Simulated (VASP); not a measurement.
# SnO₂: G0W0 on PBE, by vacuum

SnO₂, sheet, 3 atoms in the cell. PBE, GW; PAW potentials O_GW, Sn_d_GW (PBE set).

| Vacuum (Å) | Quasiparticle gap on the mesh (eV) | Gap of the starting point on the mesh (eV) | Quasiparticle gap at the zone centre (eV) | Starting gap at the zone centre (eV) | Correction of the gap between the band edges on the mesh (eV) | Time (s) |
|---|---|---|---|---|---|---|
| 6 | 4.44 | 2.55 | 5.04 | 3.07 | 1.89 | 56 |
| 9 | 4.66 | 2.58 | 5.27 | 3.10 | 2.08 | 109 |
| 12 | 4.80 | 2.58 | 5.41 | 3.10 | 2.22 | 175 |
| 15 | 4.89 | 2.58 | 5.51 | 3.10 | 2.32 | 299 |

Limits: spin-orbit coupling is left out, which changes the gap somewhat with Sn; the sum over empty states is short: their number is 0.6 times that of the plane waves under the response cutoff; the gaps are those between levels on the mesh, so a band edge that lies off it isn't seen; the Coulomb term isn't truncated, so periodic images screen the sheet at any of these heights, and a lone sheet's gap is wider.

## Input of the first row

INCAR.step1:
```
  PREC = Accurate
  ENCUT = 500
  ISMEAR = 0
  SIGMA = 0.05
  LASPH = True
  LREAL = False
  GGA = PE
  ALGO = Normal
  EDIFF = 1E-8
  NELM = 150
  LWAVE = True
  LCHARG = False
  KPAR = 4
```

INCAR.step2, as INCAR.step1 but for:
```
- ALGO = Normal
- NELM = 150
+ ALGO = Exact
+ NELM = 1
+ ISTART = 1
+ NBANDS = 80
+ LOPTICS = True
```

INCAR.step3:
```
  PREC = Accurate
  ENCUT = 500
  ISMEAR = 0
  SIGMA = 0.05
  LASPH = True
  LREAL = False
  GGA = PE
  ALGO = EVGW0
  NBANDS = 80
  NBANDSGW = 17
  ENCUTGW = 80
  NOMEGA = 96
  PRECFOCK = Fast
  ISTART = 1
  LWAVE = False
  LCHARG = False
  NELMGW = 1
  OMEGAMAX = 30
  KPAR = 4
```

KPOINTS:
```
k-points
0
Gamma
  6 6 1
```

POSCAR:
```
SnO2
1.0
    3.2341861505      0.0000000000      0.0000000000
    1.6170930752      2.8008873668      0.0000000000
    0.0000000000      0.0000000000      8.0307466735
O Sn
2 1
Direct
    0.0000000000      0.0000000000      0.3735642677
    0.6666666667      0.6666666667      0.6264357323
    0.3333333333      0.3333333333      0.5000000000
```

Commands (each step's output is kept before the next begins):
```
cat potpaw_PBE.64/O_GW/POTCAR potpaw_PBE.64/Sn_d_GW/POTCAR > POTCAR
cp INCAR.step1 INCAR
mpirun -np 4 vasp_std > vasp.out
cp INCAR.step2 INCAR
mpirun -np 4 vasp_std > vasp.out
cp INCAR.step3 INCAR
mpirun -np 4 vasp_std > vasp.out
```

VASP 6.6.1 took 56 s on 4 cores (Intel Xeon 6975P-C (Granite Rapids)), a shared host.
